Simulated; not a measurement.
Method: DFT PBE, scalar-relativistic, plane waves, PAW. All cells share a 420 eV cutoff and Γ-centred k meshes spaced at most about 0.3 Å⁻¹ (about 0.25 or finer for metals, 2π included). No spin polarisation in the final relaxations.

All energies are static (0 K, no zero-point motion).

Two forms of MgPbBr3 were relaxed alike.

A.

Space group P4/mmm (No. 123). a = 4.288 Å, b = 4.288 Å, c = 10.957 Å, α = 90.00°, β = 90.00°, γ = 90.00°
```
atom  site  symmetry       x       y       z
  Mg    1c     4/mmm  0.5000  0.5000  0.0000
  Pb    1a     4/mmm  0.0000  0.0000  0.0000
  Br    2g       4mm  0.0000  0.0000  0.7396
  Br    1b     4/mmm  0.0000  0.0000  0.5000
```

B.

Space group P-62m (No. 189). a = 7.847 Å, b = 7.847 Å, c = 5.745 Å, α = 90.00°, β = 90.00°, γ = 120.00°
| atom | site | symmetry | x | y | z |
| --- | --- | --- | --- | --- | --- |
| Mg | 1a | -62m | 0.0000 | 0.0000 | 0.0000 |
| Pb | 1b | -62m | 0.0000 | 0.0000 | 0.5000 |
| Br | 3g | m2m | 0.3512 | 0.0000 | 0.5000 |

Question: Which would you expect to be lower, and how large is the difference?

Answer: B is lower, by 123 meV/atom. A has space group P4/mmm (No. 123), 40.3 Å³/atom and no gap on its mesh; B has space group P-62m (No. 189), 61.3 Å³/atom and no gap. Counting Br atoms around Mg and Pb (those within 1.25 times the shortest such distance or 1.15 times the sum of covalent radii; the shortest distance is added where it is long for a bond), A has Mg 8 from 4.2 Å, Pb 2 and B has Mg 6 from 4.0 Å, Pb 3. A holds Br–Br units of three or more atoms (shortest 2.62 Å); in B the shortest Br–Br distance is 4.41 Å. In A, Mg is surrounded by 4 Pb at 3.03 Å; Pb is surrounded by 2 Br at 2.85 Å and 4 Mg at 3.03 Å; Br on a site of symmetry 4mm has 1 Br at 2.62 Å and 1 Pb at 2.85 Å; 1 more site not described. In B, Mg has 2 Pb at 2.87 Å; Pb has 3 Br at 2.76 Å and 2 Mg at 2.87 Å; Br is surrounded by 1 Pb at 2.76 Å. Both come from invented guesses. A third cell relaxed alike, in P4mm, lies 0.63 eV/atom below the lower of the two.

No dispersion correction is applied, so the spacing and binding between layers, chains or molecules are poorly described (P-62m), and this can change margins and order among such cells. Spin–orbit coupling, which can matter for Pb, is left out. In P4/mmm, P-62m an odd number of electrons in the primitive cell allows no gap without spin; a larger cell or a magnetic state could open one. A magnetic state wasn't ruled out in cells without spin, among them P-62m. Cells relaxed within their symmetry can be saddle points.

Timing: 3 of the runs behind this (PBE cell relaxation; inputs of 5 atoms) took 40 s to 2.6 min of wall time each, on one thread of Intel Xeon Platinum 8488C (Sapphire Rapids). Launch command: `dft run input.yaml --threads 1 --pin off --max-ram 2560MiB --backend cpu --events-out ev --progress --plain --runs-dir out`. The hosts were shared, and the program was a development build.
